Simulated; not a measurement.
# Energy ranking of SiTe₅ structures

Computed with an electronic-structure code, DFT PBE, scalar-relativistic, plane waves, PAW. All cells share a 420 eV cutoff and Γ-centred k meshes spaced at most about 0.3 Å⁻¹ (about 0.25 or finer for metals, 2π included). No spin polarisation.

The zero of energy is the elements' standard structures at the same level; no fitted shifts are applied.

Temperature and zero-point effects are left out. The comparison covers the computed candidates alone. These runs have no spin–orbit coupling, which can matter for Te. The reference form of Te is held partly by dispersion forces, which this level lacks.

Invented guesses were relaxed alike, and ends that match in structure were merged. ΔE counts from the first row. Coordination counts Te atoms around Si (those within 1.25 times the shortest such distance or 1.15 times the sum of covalent radii, 1.27 where that leaves under three; a plus sign parts nearer from farther groups; the shortest distance is added where it exceeds 1.18 times the sum of covalent radii). The ends were matched against large subsets of the Crystallography Open Database and the Materials Project, so a missing match doesn't prove that a structure is unreported.

```
#         reached from     type and space group  atoms  Å³/atom        coordination  ΔE (meV/atom)  gap on mesh (eV)  in databases
1   Mg5Ga type (P-6m2)          P-6m2 (No. 187)      6     28.6                Si 6              0              0.00      no match
2   Mg5Cu type (P-62m)          P-62m (No. 189)      6     29.4                Si 6             36              0.00      no match
3          random cell         P6/mmm (No. 191)      6     28.1  Si 2+12 from 3.2 Å            230              0.00      no match
4  CeIr5 type (P6/mmm)  CaCu5, P6/mmm (No. 191)      6     31.5  Si 6+12 from 3.6 Å            511              0.00      no match
5   LuCu5 type (F-43m)          F-43m (No. 216)      6     29.4    Si 16 from 3.7 Å            523              0.00      no match
```

The lowest: Space group P-6m2 (No. 187), hexagonal, a = 3.921 Å, c = 12.908 Å. Around Si lie 6 Te at 2.88 Å; around Te on a site of symmetry 3m lie 3 Si at 2.88 Å and 3 Te at 3.35 Å; Te on a second site of symmetry 3m has 3 Te at 3.16 Å and 3 Te at 3.35 Å; Te on a site of symmetry -6m2 has 6 Te at 3.16 Å. Its energy over the elements is +0.24 eV/atom. The separate elements lie lower, so it is unstable against them. An observed structure of this formula, if there is one, may be missing.

```xyz
6
Lattice="3.9213 0.0000 0.0000 -1.9607 3.3960 0.0000 0.0000 0.0000 12.9080" Properties=species:S:1:pos:R:3 pbc="T T T"
Si    1.9607    1.1320    0.0000
Te    0.0000    0.0000   11.1265
Te    1.9607    1.1320    8.6560
Te    0.0000    0.0000    6.4540
Te    1.9607    1.1320    4.2520
Te    0.0000    0.0000    1.7816
```

The second: Space group P-62m (No. 189), hexagonal, a = 7.107 Å, c = 4.029 Å. Si has 6 Te at 2.88 Å; Te on a site of symmetry -6 is surrounded by 6 Te at 3.24 Å; Te on a site of symmetry m2m has 2 Si at 2.88 Å, 4 Te at 3.24 Å and 2 Te at 3.56 Å. Counting Te atoms around Si, the first and the second both have Si 6. Cells relaxed within their symmetry can be saddle points. Some types were kept out of the candidates beforehand, so the set may lack a known form.
